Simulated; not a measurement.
A relaxed cell of NaB against its rivals

Atoms and cell were relaxed at zero pressure (29.0 % in volume from the start). The relaxed cell:

```
Na B
1.0
     0.00000    2.68884    2.68884
     2.68884    0.00000    2.68884
     2.68884    2.68884    0.00000
Na B
1 1
Direct
  0.00000 0.00000 0.00000
  0.50000 0.50000 0.50000
```

Space group Fm-3m (No. 225); conventional cell a = 5.378 Å, b = 5.378 Å, c = 5.378 Å, α = 90.00°, β = 90.00°, γ = 90.00°.

Computed with plane-wave PAW DFT: PBE, 420 eV cutoff, 12×12×12 Γ-centred mesh, fermi-dirac occupations of width 0.041 eV. Spin: none; no U, no spin-orbit coupling.

Task: What is its formation energy?

Result: 1.853 eV an atom at 0 K against the elements' lowest computed crystals and the free molecules of gases, with no empirical correction.

Task: Is it stable against splitting into other phases?

Result: Among the phases that we computed and relaxed alike, the lowest mixture with other formulas is 42 % Na + 57 % Na$_{3}$B$_{20}$ (shares of atoms). The cell lies 1888 meV an atom above it, so it would gain by splitting into them.

The start was: a known structure type with other elements put in, at an estimated volume. An invented cell need not be a known compound.

Caveats: differences under 20 meV an atom lie within the error of meshes and cutoff; the relaxation keeps the start's symmetry, so a distorted cell may lie lower.

Run time: the run behind this (2 atoms in its input) needed 6.8 s of wall time on 2 threads (processor not recorded). The command was `dft run input.yaml --threads 2 --pin off --max-ram 2560MiB --backend cpu --events-out ev --progress --plain --runs-dir out`. The program was a development build.
